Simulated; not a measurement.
**SiO2: relaxation step by step**

The cell of SiO2 is invented: sheets of the CoO2 type as a bilayer (elements of the layers in order: SiO2 (CoO2 type), SiO2 (CoO2 type)). A sheet's type names the database crystal that the layer was cut from. The dimensions are guesses.

The sheet is periodic along a and b; c holds vacuum.

```xyz
6
Lattice="2.6448 0.0000 0.0000 -1.3224 2.3831 0.0000 0.0000 0.0000 21.0000" Properties=species:S:1:pos:R:3 pbc="T T F"
Si    0.0000    0.0000    8.2887
Si    0.0000    0.0000   12.7113
O     0.0000    1.5803    9.1950
O     1.3224    0.8028    7.3824
O     1.3224    0.8028   13.6176
O     0.0000    1.5803   11.8050
```

All numbers below come from DFT PBE+D3(BJ), scalar-relativistic, plane waves, PAW. Cutoff 420 eV, Gaussian smearing, Γ-centred meshes. In-plane cell and atoms relax first on a coarse mesh and then on a converged one. The steps can't lower the symmetry of their start. No spin polarisation.

Steps on the 8×8×1 mesh (6 atoms, 8 steps). The free energy counts from the last step; the plane-wave basis is renewed at times, which shifts energy and pressure.

```
step  ΔF (meV/atom)  largest force component (eV/Å)
   1           24.5                           0.305
   2            1.8                           0.104
   3            0.9                           0.152
   4           -0.1                           0.016
   5           -0.2                           0.002
   6            0.0                           0.002
   7            0.0                           0.000
   8            0.0                           0.000
```

The relaxed structure, after a last relaxation on the converged mesh:

```
Si O
1.0
     2.68707    0.00000    0.00000
    -1.34354    2.32720    0.00000
     0.00000    0.00000   37.32480
Si O
2 4
Direct
  0.00000 0.00000 0.21531
  0.00000 0.00000 0.34731
  0.33334 0.66667 0.23987
  0.66666 0.33333 0.19073
  0.66666 0.33333 0.37190
  0.33334 0.66667 0.32276
```

The symmetry goes from cm2m (No. 35) to p-6m2 (No. 78). The area per atom shrinks by 0.8 %, from 1.1 to 1.0 Å². The shortest distance goes from 1.79 Å (Si–O) to 1.80 Å (Si–O). The program sets the height of the box itself, so the height of the cell differs between start and end. Si at height 0.92 Å has 6 O at 1.80 Å; O at height 1.83 Å has 3 Si at 1.80 Å; O at height 0.00 Å has 3 Si at 1.80 Å.

* Area per atom: 1.04 Å²
* Thickness between the outermost nuclei: 6.76 Å
* Formation energy: −2.507 eV/atom
* Gap on the 12×12×1 mesh of the 6-atom cell: 6.47 eV

Formation energies are uncorrected and refer to the elements' standard structures at the same level (O₂ as a molecule).

The last run used Gaussian smearing of 0.02 eV. Kohn–Sham gaps at this level usually fall short of measured ones. A structure relaxed within its symmetry needn't be a true minimum. In all, the 3 runs took 3.4 min on 1 thread of Intel(R) Xeon(R) Platinum 8259CL CPU @ 2.50GHz (Skylake/Cascade Lake), with other jobs on the host.
